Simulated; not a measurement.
Computed with an electronic-structure code, DFT PBE, scalar-relativistic, plane waves, PAW. Settings: cutoff 420 eV, Γ-centred meshes spaced at most about 0.3 Å⁻¹, and about 0.25 Å⁻¹ or finer for metals (2π included), Gaussian smearing. No spin polarisation.

These are static total energies at zero pressure.

**Question.** Order these relaxed structures of Bi2TeO3 by energy, lowest first, with the energy over the lowest of them.
A.

```
CELL_PARAMETERS angstrom
6.51354 0.00000 0.00000
-3.25677 5.64089 0.00000
0.00000 0.00000 8.68998
ATOMIC_POSITIONS crystal
Bi 0.00000 0.00000 0.16331
Bi 0.00000 0.00000 0.83669
Te 0.00000 0.00000 0.50000
O 0.24284 0.00000 0.00000
O 0.00000 0.24284 0.00000
O 0.75716 0.75716 0.00000
```

B.

```
CELL_PARAMETERS angstrom
6.27984 0.00000 0.00000
-3.13992 5.43850 0.00000
0.00000 0.00000 3.22815
ATOMIC_POSITIONS crystal
Bi 0.33333 0.66667 0.00000
Bi 0.66667 0.33333 0.00000
Te 0.00000 0.00000 0.00000
O 0.50000 0.00000 0.50000
O 0.50000 0.50000 0.50000
O 0.00000 0.50000 0.50000
```

C.

```
CELL_PARAMETERS angstrom
4.42558 0.00000 0.00000
0.00000 4.42558 0.00000
0.00000 0.00000 5.95387
ATOMIC_POSITIONS crystal
Bi 0.50000 0.50000 0.50000
Bi 0.00000 0.00000 0.50000
Te 0.50000 0.50000 0.00000
O 0.00000 0.00000 0.00000
O 0.00000 0.50000 0.00000
O 0.50000 0.00000 0.00000
```

D.

```
CELL_PARAMETERS angstrom
3.51605 0.00000 0.00000
0.00000 3.51605 0.00000
0.00000 0.00000 8.69843
ATOMIC_POSITIONS crystal
Bi 0.00000 0.50000 0.66618
Bi 0.50000 0.00000 0.33382
Te 0.00000 0.00000 0.00000
O 0.50000 0.50000 0.00000
O 0.00000 0.50000 0.39929
O 0.50000 0.00000 0.60071
```

**Answer.** B (0 meV/atom), D (26 meV/atom), A (340 meV/atom), C (823 meV/atom). Forms: B P6/mmm; D P-4m2; A P-62m; C P4/mmm. Counting O or Te atoms around Bi (for each partner element, those within 1.25 times its shortest distance or 1.15 times the sum of covalent radii, where it is the nearest in units of that sum or under 1.3; a plus sign parts groups by distance over the sum of covalent radii; the shortest distance is added where it exceeds 1.18 times the sum of covalent radii; a slash parts the counts of unlike sites): B has Bi 9; D has Bi 7; A has Bi 4; C has Bi 2/2+8 from 3.0 Å. All come from invented guesses. The lowest form computed isn't among them: it has space group P-3m1 (No. 164), 24.3 Å³/atom and lies 80 meV/atom below the best shown.

For metals, differences of a few meV/atom aren't resolved. Weakly bound directions are ill-defined at this level, which has no dispersion term (P-62m), and this can change margins and order among such cells. Spin–orbit coupling, which can matter for Bi and Te, is left out. Cells relaxed within their symmetry can be saddle points. Some candidate types were left out of the draw beforehand, so a known form may be missing.
